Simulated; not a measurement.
Ni started on a Si site in zincblende SiC, 64 atoms, charge −1

Method: DFT, PBEsol, PAW, plane waves.

The input as it was run:

```yaml
crystal:
  lattice:
    - [8.713706, 0.000000, 0.000000]
    - [0.000000, 8.713706, 0.000000]
    - [0.000000, 0.000000, 8.713706]
  atoms:
    - { symbol: Si, position: [0.000708, 0.004926, 0.001154] }
    - { symbol: Si, position: [0.001774, 0.999177, 0.498659] }
    - { symbol: Si, position: [0.001047, 0.498577, 0.001032] }
    - { symbol: Si, position: [0.001065, 0.500222, 0.497990] }
    - { symbol: Si, position: [0.502279, 0.002702, 0.999302] }
    - { symbol: Si, position: [0.502900, 0.001737, 0.498399] }
    - { symbol: Si, position: [0.498201, 0.500459, 0.995411] }
    - { symbol: Si, position: [0.251334, 0.253782, 0.995831] }
    - { symbol: Si, position: [0.249934, 0.254298, 0.499502] }
    - { symbol: Si, position: [0.254464, 0.750117, 0.002152] }
    - { symbol: Si, position: [0.250042, 0.747356, 0.498656] }
    - { symbol: Si, position: [0.753809, 0.248442, 0.994813] }
    - { symbol: Si, position: [0.749774, 0.251161, 0.500902] }
    - { symbol: Si, position: [0.750157, 0.749219, 0.993836] }
    - { symbol: Si, position: [0.748167, 0.751126, 0.500019] }
    - { symbol: Si, position: [0.253082, 0.002854, 0.248246] }
    - { symbol: Si, position: [0.248329, 0.996882, 0.749978] }
    - { symbol: Si, position: [0.253632, 0.501507, 0.252095] }
    - { symbol: Si, position: [0.252686, 0.499379, 0.748831] }
    - { symbol: Si, position: [0.752561, 0.002329, 0.248749] }
    - { symbol: Si, position: [0.747314, 0.997324, 0.750647] }
    - { symbol: Si, position: [0.749550, 0.502672, 0.247609] }
    - { symbol: Si, position: [0.754087, 0.497000, 0.749554] }
    - { symbol: Si, position: [0.001242, 0.249425, 0.249461] }
    - { symbol: Si, position: [0.000421, 0.251831, 0.749037] }
    - { symbol: Si, position: [0.000204, 0.746390, 0.245845] }
    - { symbol: Si, position: [0.000864, 0.752762, 0.751283] }
    - { symbol: Si, position: [0.495591, 0.248078, 0.250374] }
    - { symbol: Si, position: [0.501541, 0.251966, 0.750812] }
    - { symbol: Si, position: [0.503393, 0.748969, 0.245522] }
    - { symbol: Si, position: [0.500475, 0.748929, 0.751959] }
    - { symbol: Ni, position: [0.503074, 0.499410, 0.497591], spin: 1 }
    - { symbol: C, position: [0.121326, 0.130222, 0.125431] }
    - { symbol: C, position: [0.124315, 0.122247, 0.625882] }
    - { symbol: C, position: [0.122334, 0.625029, 0.129161] }
    - { symbol: C, position: [0.123599, 0.623794, 0.622530] }
    - { symbol: C, position: [0.625400, 0.124513, 0.123387] }
    - { symbol: C, position: [0.627153, 0.122651, 0.621296] }
    - { symbol: C, position: [0.621657, 0.626502, 0.125945] }
    - { symbol: C, position: [0.624126, 0.623453, 0.627256] }
    - { symbol: C, position: [0.376844, 0.375918, 0.127448] }
    - { symbol: C, position: [0.376069, 0.376884, 0.629207] }
    - { symbol: C, position: [0.378793, 0.872855, 0.122572] }
    - { symbol: C, position: [0.376367, 0.874102, 0.623819] }
    - { symbol: C, position: [0.874158, 0.372559, 0.125155] }
    - { symbol: C, position: [0.877170, 0.375695, 0.622768] }
    - { symbol: C, position: [0.879407, 0.876220, 0.128496] }
    - { symbol: C, position: [0.871105, 0.876528, 0.624382] }
    - { symbol: C, position: [0.375679, 0.122460, 0.377589] }
    - { symbol: C, position: [0.375532, 0.127065, 0.874902] }
    - { symbol: C, position: [0.381551, 0.623965, 0.373908] }
    - { symbol: C, position: [0.378349, 0.626466, 0.867335] }
    - { symbol: C, position: [0.873068, 0.123598, 0.375946] }
    - { symbol: C, position: [0.873999, 0.125257, 0.873600] }
    - { symbol: C, position: [0.874284, 0.629303, 0.375030] }
    - { symbol: C, position: [0.875807, 0.625573, 0.874294] }
    - { symbol: C, position: [0.123490, 0.372673, 0.377976] }
    - { symbol: C, position: [0.124008, 0.373440, 0.874181] }
    - { symbol: C, position: [0.123440, 0.875576, 0.375055] }
    - { symbol: C, position: [0.127490, 0.876025, 0.873402] }
    - { symbol: C, position: [0.626488, 0.371438, 0.371914] }
    - { symbol: C, position: [0.626529, 0.373142, 0.878475] }
    - { symbol: C, position: [0.624474, 0.871928, 0.376146] }
    - { symbol: C, position: [0.627537, 0.872951, 0.879590] }
  symmetry: { detect: false }
kpoints:
  mp_grid: { grid: [1, 1, 1], shift: [0.25, 0.25, 0.25] }
hamiltonian:
  xc: pbesol
total_charge: -1
magnetization:
  spin_polarized: true
  initial_magnetization: 1
  spin_locking: { lock_magnetization: hard }
scf:
  occupations: { method: fermi_dirac, width: 0.01 }
relax:
  f_tol: 0.03
  max_steps: 80
  escape_saddle: false
  adjacent_minimum: "off"
output:
  forces: true
  eigenvalues: true
  populations: true
  charged_corrections: { epsilon: 9.7 }
```

Command:

```sh
dft run in.yaml --threads 8 --pin off --max-ram 118750MiB --runs-dir r --events-out ev --progress --plain --backend cuda --devices 0,
```

Output (machine lines and repeated set-up lines are left out; […] marks rows cut from tables):

```
Pseudopotentials: kind: paw
Functional definition: PBEsol
  exchange = pbesol_x
  correlation = pbesol_c
Crystal: 64 atoms, lattice volume = 661.620 Å³
Basis set: ecut = 420 eV, 13037 PW (Γ), exchange–correlation on 120×120×120 points (8 copies of the dense FFT grid, shifted against one another)
Bands: 200, of which v1, the nominal top of the filled ones, is band 136 counted from 1 (135 counted from 0)
Symmetry: 1 space group operations
k-points: 1
Non-local potential: Si, projectors of the file, l = 0: 2, l = 1: 2, l = 2: 2
Non-local potential: Ni, projectors of the file, l = 0: 3, l = 1: 2, l = 2: 3, l = 3: 1
[…]
Initial density: superposition of atomic densities (chi_scale 0.1, normalization cell)
Starting moments: Σ|m| = 1 μB on 1 of 64 sites
Initial wavefunctions: pseudopotential atomic-orbital guess
Functional: x = pbesol(κ = 0.804, μ = 0.12345679012345678), c = pbesol(β = 0.046)
SCF iter   1: F=—  HF=-33020.043438 eV  |F-HF|=—  |Δ(HF+E_count)|=         —  Δρ=7.74e-2 (↑7.74e-2 ↓7.66e-2)  dr2=1.81e2  dr2_m=8.01e-1  M=1.000 μB ∫|m|=1.762 μB  β_m=0.30  ethr=3.10e-3  ⟨swp⟩=6.0  Hψ=1800  notcnv=0  defer=46
[…]
spin=Collinear: Resta preconditioning applied to the charge; magnetization (m = ρ↑ − ρ↓) channel mixes plain (no charge-response kernel on spin).
SCF iter   2: F=—  HF=-32980.263157 eV  |F-HF|=—  |Δ(HF+E_count)|=    3.98e1  Δρ=4.27e-2 (↑4.14e-2 ↓4.27e-2)  dr2=5.32e1  dr2_m=2.60e-1  M=1.000 μB ∫|m|=1.752 μB  β_m=0.44  ethr=3.10e-3  ⟨swp⟩=3.0  Hψ=761  notcnv=0  defer=114
[…]
Mixer restart at iter 6: flushing history
[…]
SCF 1 converged in 15 iterations: F = -32965.949189 eV  dr2 = 1.18e-6
[…]
relax step   1: F+E_penalty+E_count = -32965.94918869 eV  Δ(F+E_penalty+E_count) = +0.000e0 eV  max|allowed force component| = 1.938e0 eV/Å  Δτ_max = 0.0000 Å  (15 SCF iters, dr2 threshold 2.25e-5 eV, accepted)
Initial density: handed on by an earlier stage of this run
Starting moments: Σ|m| = 1 μB on 1 of 64 sites; this step starts from the density that it was given
Initial wavefunctions: those handed on with the density
[…]
spin=Collinear: Resta preconditioning applied to the charge; magnetization (m = ρ↑ − ρ↓) channel mixes plain (no charge-response kernel on spin).
[…]
Mixer restart at iter 3: flushing history
relax step   2: F+E_penalty+E_count = -32966.87765963 eV  Δ(F+E_penalty+E_count) = -9.285e-1 eV  max|allowed force component| = 1.046e0 eV/Å  Δτ_max = 0.0600 Å  (8 SCF iters, dr2 threshold 1.00e-4 eV, accepted)
[…]
spin=Collinear: Resta preconditioning applied to the charge; magnetization (m = ρ↑ − ρ↓) channel mixes plain (no charge-response kernel on spin).
relax step   3: F+E_penalty+E_count = -32966.98809976 eV  Δ(F+E_penalty+E_count) = -1.104e-1 eV  max|allowed force component| = 1.083e0 eV/Å  Δτ_max = 0.2000 Å  (8 SCF iters, dr2 threshold 6.83e-5 eV, accepted)
[…]
spin=Collinear: Resta preconditioning applied to the charge; magnetization (m = ρ↑ − ρ↓) channel mixes plain (no charge-response kernel on spin).
Mixer restart at iter 3: flushing history
relax step   4: F+E_penalty+E_count = -32967.23169998 eV  Δ(F+E_penalty+E_count) = -2.436e-1 eV  max|allowed force component| = 1.183e-1 eV/Å  Δτ_max = 0.1599 Å  (8 SCF iters, dr2 threshold 1.00e-4 eV, accepted)
preconditioner: auto → Resta (q_TF=auto, 2.351 Å⁻¹)  ε∞=5.0  [insulator: Δε(μ)=0.288 eV  Ē_g=11.686 eV  σ=0.010 eV  W_gap=1.00  n_scr=146 (ndim 8)  ℏωp=23.4 eV  f_vac=0.000  D(μ)=0.00/eV (n_scr^D=0)  ε∞_Penn≈5.0]
spin=Collinear: Resta preconditioning applied to the charge; magnetization (m = ρ↑ − ρ↓) channel mixes plain (no charge-response kernel on spin).
[…]
SCF 5 converged in 9 iterations: F = -32967.237870 eV  dr2 = 6.32e-8
relax step   5: F+E_penalty+E_count = -32967.23786959 eV  Δ(F+E_penalty+E_count) = -6.170e-3 eV  max|allowed force component| = 5.146e-2 eV/Å  Δτ_max = 0.0117 Å  (9 SCF iters, accepted)
[…]
preconditioner: auto → Resta (q_TF=auto, 2.351 Å⁻¹)  ε∞=5.0  [insulator: Δε(μ)=0.287 eV  Ē_g=11.685 eV  σ=0.010 eV  W_gap=1.00  n_scr=146 (ndim 8)  ℏωp=23.4 eV  f_vac=0.000  D(μ)=0.00/eV (n_scr^D=0)  ε∞_Penn≈5.0]
spin=Collinear: Resta preconditioning applied to the charge; magnetization (m = ρ↑ − ρ↓) channel mixes plain (no charge-response kernel on spin).
[…]
SCF iter   7: F=-32967.238420 eV  HF=-32967.238420 eV  |F-HF|=8.95e-8  |Δ(HF+E_count)|=   1.38e-8  Δρ=2.46e-6 (↑1.56e-6 ↓2.46e-6)  dr2=9.50e-8  dr2_m=2.45e-9  M=1.000 μB ∫|m|=1.844 μB  β_m=0.85  ethr=4.45e-12  ⟨swp⟩=7.0  Hψ=1680  notcnv=0
SCF iter   8: F=-32967.238420 eV  HF=-32967.238420 eV  |F-HF|=1.53e-8  |Δ(HF+E_count)|=   5.78e-9  Δρ=9.93e-7 (↑6.20e-7 ↓9.93e-7)  dr2=1.60e-8  dr2_m=4.69e-10  M=1.000 μB ∫|m|=1.844 μB  ethr=4.45e-12  ⟨swp⟩=1.0  Hψ=869  notcnv=0
SCF 6 converged in 8 iterations: F = -32967.238420 eV  dr2 = 1.60e-8
relax step   6: F+E_penalty+E_count = -32967.23842043 eV  Δ(F+E_penalty+E_count) = -5.508e-4 eV  max|allowed force component| = 1.706e-2 eV/Å  Δτ_max = 0.0046 Å  (8 SCF iters, accepted)
SCF converged after 8 iterations
Stability checked in part: among states of this total moment the steps that led to this state did not find it unstable. No probe was made; neither looks for a lower state of another moment (fixed_total_moment; see scf.lower_state_search)
Magnetization: 1.0000 μB (136.0000 up, 135.0000 down)
Absolute magnetization: 1.9188 μB (∫|ρ↑−ρ↓|, with the PAW one-centre terms)
Spin contamination: 0.6694 ħ² per cell (⟨S²⟩ above its minimum at these occupations)
Per-site moments (μB) at R_I (Å): [(8.41943803621222e-5, 0.7777061877868584), (0.002085347850195165, 0.772013844736177), (-0.00029986786338977997, 0.7704645277561573), (2.228144601608684e-6, 0.777146187879612), (0.0020779608770161626, 0.7720062853911296), (0.0005646701165192985, 0.7779740451649194), (1.4673740919932896e-6, 0.7771923161923344), (-3.6743701538796466e-5, 0.7766837112007208), (0.00313
Free energy (F): -32967.238420 eV
Harris-Foulkes:  -32967.238420 eV  (|F-HF|=1.53e-8)
Internal energy: -32967.238420 eV  (E = F + TS)
E sigma→0 (E₀):  -32967.238420 eV
Entropy (-TS):   -0.000000 eV (-0.000 meV/atom)
Fermi energy:    10.537115 (↑ 10.518315, ↓ 10.578658) eV
--- Per-component energies (eV) ---
  E_band       = 479.003535
  E_kinetic    = 4580.269966
  E_local      = -9412.428258  (includes V_loc(G=0)·N_el)
  E_nonlocal   = 2277.899833
  E_hartree    = 3705.767511
  E_xc         = -3385.957160
  E_vxc        = -3565.799187  (∫ρ·V_xc dr)
  E_paw        = -20111.949401  (= ΣΔE_a)
  E_vpaw       = -812.462311  (= ΣTr[D̂ρ^β])
  E_aug_tail   = 0.000985  (compensation charges beyond the density's cutoff)
  E_ewald      = -10622.692781
  E_core_change = 1.850885  (= ΣΔE_core)
  E_smearing   = -0.000000  (= −TS)
  E_closure    = -0.000000  (closes the sum)
  E_deformation_potential = -18.159601  (in the stress; not in F)
  Σ components = -32967.238420   (vs F -32967.238420, Δ=0.00e0)
--- Forces (eV/Å), atoms counted from 1 ---
  atom   1  Si     0.00004256    -0.00149735    -0.00104669
  atom   2  Si    -0.00028389     0.00003085    -0.00015934
  atom   3  Si    -0.00076850    -0.00093889     0.00143314
  atom   4  Si    -0.00002081     0.00071847     0.00072206
  atom   5  Si    -0.00112817     0.00001814     0.00118790
  atom   6  Si     0.00201761    -0.00141953     0.00063733
  atom   7  Si     0.00070788     0.00128141    -0.00206522
  atom   8  Si    -0.00163458    -0.00157402    -0.00029224
  atom   9  Si     0.00089760     0.00077271     0.00148231
  atom  10  Si    -0.00208721     0.00138981    -0.00062190
  atom  11  Si     0.00230649    -0.00084868     0.00059025
  atom  12  Si     0.00026180     0.00104362     0.00077123
  atom  13  Si    -0.00252331    -0.00022119     0.00094857
  atom  14  Si     0.00251029    -0.00013816     0.00085227
  atom  15  Si     0.00033030     0.00418911     0.00061551
  atom  16  Si    -0.00261899    -0.00129680    -0.00269579
  atom  17  Si    -0.00167183    -0.00051692     0.00082778
  atom  18  Si     0.00298006    -0.00409583     0.00334314
  atom  19  Si    -0.00009042     0.00108222     0.00183614
  atom  20  Si    -0.00023814     0.00051573    -0.00026559
  atom  21  Si     0.00250651     0.00024387     0.00009308
  atom  22  Si    -0.00175147     0.00069703     0.00071919
  atom  23  Si     0.00026191    -0.00391220     0.00435847
[…]
  atom  42  C      0.00122078    -0.00490712     0.00247392
  atom  43  C      0.00039002     0.00111208    -0.00122364
  atom  44  C     -0.00168384     0.00242865    -0.00157378
  atom  45  C      0.00124074    -0.00157591    -0.00092919
  atom  46  C      0.00018280     0.00069172    -0.00149218
  atom  47  C      0.00155834     0.00118812    -0.00060185
  atom  48  C     -0.00182048    -0.00120561     0.00078303
  atom  49  C     -0.00150666     0.00118702    -0.00054930
  atom  50  C      0.00176403     0.00038672     0.00107915
  atom  51  C      0.00296558     0.01705543    -0.00473915
  atom  52  C     -0.00040545    -0.00166044     0.00157593
  atom  53  C      0.00179843    -0.00111513    -0.00023203
  atom  54  C      0.00165502    -0.00083846     0.00003910
  atom  55  C     -0.00053630    -0.00228679    -0.00025853
  atom  56  C     -0.00127173     0.00054251    -0.00108912
  atom  57  C      0.00038406     0.00059705    -0.00128392
  atom  58  C      0.00139798     0.00007958    -0.00159308
  atom  59  C      0.00063075    -0.00001624    -0.00081365
  atom  60  C     -0.00095601    -0.00041611     0.00107026
  atom  61  C     -0.00215295     0.00364028     0.00089722
  atom  62  C     -0.00002446     0.00130463     0.00114972
  atom  63  C      0.00048334     0.00204278     0.00050713
  atom  64  C     -0.00187708    -0.00289904    -0.00242151
  max |Σ_I F_I| component: 1.03e-5 eV/Å
--- Charged-cell corrections in eV (Makov–Payne, q = -1.000 e, ε = 9.700) ---
  F (periodic)     = -32967.238420  (uncorrected; the corrections below are reported, never added to it)
  E_corr1          = +0.241686  (monopole, q²α_M/2εL)
  F Makov-Payne    = -32966.996734  (F + E_corr1; no measured alignment; for a localised charge, not one spread in a band: unchecked)
--- Band table (eV) ---
  k-point 0 ↑: bands = ["-93.1226", "-53.9301", "-53.5723", "-53.4553", "-5.6289", "-4.8630", "-4.8591", "-4.7442", "-4.0972", "-4.0924", "-3.9423", "-3.3537", "-3.3299", "-3.3255", "-3.2025", "-2.6931", "-2.6882", "-2.6764", "-2.6302", "-2.6215", "-2.4947", "-2.2661", "-2.2608", "-2.0702", "-1.6758", "-1.6718", "-1.4824", "-1.3533", "-1.3489", "-1.3129", "-1.1198", "-1.1142", "-1.1138", "-1.0473" …
  k-point 0 ↓: bands = ["-92.6158", "-53.4473", "-53.1074", "-52.9192", "-5.6208", "-4.8565", "-4.8499", "-4.7335", "-4.0901", "-4.0838", "-3.9259", "-3.3416", "-3.3218", "-3.3172", "-3.1898", "-2.6874", "-2.6803", "-2.6703", "-2.6208", "-2.6035", "-2.4860", "-2.2584", "-2.2410", "-2.0422", "-1.6685", "-1.6615", "-1.4512", "-1.3441", "-1.3363", "-1.3031", "-1.1136", "-1.1110", "-1.1062", "-1.0319" …
--- Relaxed structure (6 steps of the walk, 6 accepted, 0 SCFs on fresh bases) ---
  F+E_penalty+E_count = -32967.23842043 eV   max|allowed force component| = 1.706e-2 eV/Å
  atoms:
    - { symbol: Si, position: [0.0004918314711862825, -0.0002056496052924574, -0.0006907131337708855] }
    - { symbol: Si, position: [0.000461268319073439, 0.9998875058557832, 0.5004249242083031] }
    - { symbol: Si, position: [0.00048217124045988507, 0.5006727770995817, -0.0007086757908836213] }
    - { symbol: Si, position: [0.0004533764443018003, 0.49978394200952825, 0.49930675833564836] }
    - { symbol: Si, position: [0.5016110891525667, -0.00011197166159497817, 0.9992769967398818] }
    - { symbol: Si, position: [0.5005235330394586, -0.00020389494181487954, 0.4993435987937242] }
    - { symbol: Si, position: [0.5004991888233388, 0.49978595995099473, 0.9992656076949151] }
    - { symbol: Si, position: [0.25054430692858665, 0.24975900576546534, 0.9987688136032642] }
    - { symbol: Si, position: [0.2510965270040751, 0.2513934335311987, 0.4993967315568115] }
    - { symbol: Si, position: [0.25058597804741, 0.7494711308069617, -0.0003068830529188542] }
    - { symbol: Si, position: [0.25171519612033383, 0.7475799565738123, 0.500168967485351] }
    - { symbol: Si, position: [0.7501691032110616, 0.2498518439198496, 0.9997116561243291] }
    - { symbol: Si, position: [0.7491501341099311, 0.2524740432715507, 0.4995912353683495] }
    - { symbol: Si, position: [0.7506882279607308, 0.7499846950041578, 0.9986431475398609] }
    - { symbol: Si, position: [0.7500101829756479, 0.7480494394013145, 0.5011685850071442] }
    - { symbol: Si, position: [0.2511060571189541, -1.9104037254359386e-5, 0.2499197052568192] }
    - { symbol: Si, position: [0.25083149810677896, 0.9996626953254418, 0.748546429084842] }
    - { symbol: Si, position: [0.24995027424534472, 0.4986510486128171, 0.24877490620946555] }
    - { symbol: Si, position: [0.2509763183322665, 0.5003246453987482, 0.7492224748022474] }
    - { symbol: Si, position: [0.7497374636697987, -0.0003547993152031781, 0.2496382179608923] }
    - { symbol: Si, position: [0.7503089360863452, 0.9998336158928197, 0.7491326599791099] }
    - { symbol: Si, position: [0.750431435960861, 0.5003019606722613, 0.24980473943469902] }
    - { symbol: Si, position: [0.7504853178761025, 0.5012828155255673, 0.7492638424844776] }
    - { symbol: Si, position: [-4.5215156813280704e-5, 0.24973745538216838, 0.2493475028828601] }
    - { symbol: Si, position: [0.0009120390061948571, 0.2498663640833067, 0.7489726907835986] }
    - { symbol: Si, position: [0.0008774481231210619, 0.7494713162039258, 0.24941054182198605] }
    - { symbol: Si, position: [-0.00017999448095915903, 0.7499845707128832, 0.749510555362045] }
    - { symbol: Si, position: [0.5006166690786746, 0.2513915895932504, 0.24991753866607894] }
    - { symbol: Si, position: [0.5007982463590285, 0.2525045147858401, 0.7479058273068867] }
    - { symbol: Si, position: [0.501355811093551, 0.7475431976097227, 0.2505878809010545] }
    - { symbol: Si, position: [0.5023607058149061, 0.7480688260249536, 0.7488084345820992] }
    - { symbol: Ni, position: [0.5024807864162996, 0.5028040219695137, 0.5013508905047138] }
    - { symbol: C, position: [0.1258471273788355, 0.12481662010057978, 0.12465182755414964] }
    - { symbol: C, position: [0.12552777326859976, 0.12453674862120206, 0.6241965462317227] }
    - { symbol: C, position: [0.12495057293173552, 0.6248959784858458, 0.12376923487097385] }
    - { symbol: C, position: [0.12498833721468396, 0.62524596063749, 0.6251938677684385] }
    - { symbol: C, position: [0.6253933113700555, 0.12453595266155319, 0.1243409729036017] }
    - { symbol: C, position: [0.6256962221999114, 0.12564095680082293, 0.6245115097777599] }
    - { symbol: C, position: [0.6263686486224147, 0.6252375751459289, 0.12382907152661157] }
    - { symbol: C, position: [0.6330260848179354, 0.629894112645618, 0.6318342209924905] }
    - { symbol: C, position: [0.3752916703690591, 0.3745795458132127, 0.12352117091163879] }
    - { symbol: C, position: [0.36938371014379767, 0.37236599591566777, 0.628103164981595] }
    - { symbol: C, position: [0.3757897658607071, 0.8753008555155893, 0.12471882032776122] }
    - { symbol: C, position: [0.37631054734993497, 0.8744188131811256, 0.6247561663920963] }
    - { symbol: C, position: [0.8764823450069553, 0.3750281157437021, 0.12383592839828851] }
    - { symbol: C, position: [0.876316224572072, 0.37529495522393214, 0.6251608121518234] }
    - { symbol: C, position: [0.8757236352672059, 0.875153183280202, 0.12467963508475902] }
    - { symbol: C, position: [0.8763306378301906, 0.8759690582663193, 0.6243893828406694] }
    - { symbol: C, position: [0.3758752607341356, 0.12536470084116091, 0.37467697744683065] }
    - { symbol: C, position: [0.3758118306716204, 0.12467777862383843, 0.8742812869967282] }
    - { symbol: C, position: [0.3695862647359237, 0.6251573229836782, 0.36849985638914334] }
    - { symbol: C, position: [0.37572808354042553, 0.6254853135562882, 0.8752271954136419] }
    - { symbol: C, position: [0.8754795978604041, 0.12465661507206757, 0.3746264949192298] }
    - { symbol: C, position: [0.8757477305578406, 0.12505605083439805, 0.874559163839817] }
    - { symbol: C, position: [0.8764335679995519, 0.6254814407610911, 0.374539947952448] }
    - { symbol: C, position: [0.8769792156613037, 0.6249415590382584, 0.8757975995672272] }
    - { symbol: C, position: [0.1246907611682193, 0.3745623911035671, 0.37408583294980435] }
    - { symbol: C, position: [0.12502296496591714, 0.3750287137868332, 0.8753060458207497] }
    - { symbol: C, position: [0.12587975472048338, 0.8753280126824818, 0.37460641487799673] }
    - { symbol: C, position: [0.1258676798530937, 0.875169113118823, 0.8745379394300923] }
    - { symbol: C, position: [0.6293594395970535, 0.3723033200205168, 0.3682342958171595] }
    - { symbol: C, position: [0.6263526154722584, 0.37530000680688297, 0.8751024279273109] }
    - { symbol: C, position: [0.6259358043119447, 0.8744102108877174, 0.3751257321955219] }
    - { symbol: C, position: [0.6255859014471135, 0.8759760704213471, 0.8751538672380339] }
--- Löwdin populations: 64 sites ---
  site symbol       q [e]    m [muB]
     0     Si      2.9750     0.0005
     1     Si      2.9778     0.0071
[…]
    62      C      4.9676    -0.0002
    63      C      4.9783     0.0158
  spilling = 0.009782 (of n_electrons = 271.000000)
```

Absolute energies hang on the potentials; compare differences alone.

One k point and one spin start were run, so the state needn't be the lowest, and an added charge can sit in a band of the host.

Time: 11 s of wall time on one NVIDIA GB300 with 8 processor threads, on a host shared with other runs; peak host memory 1.9 GiB.
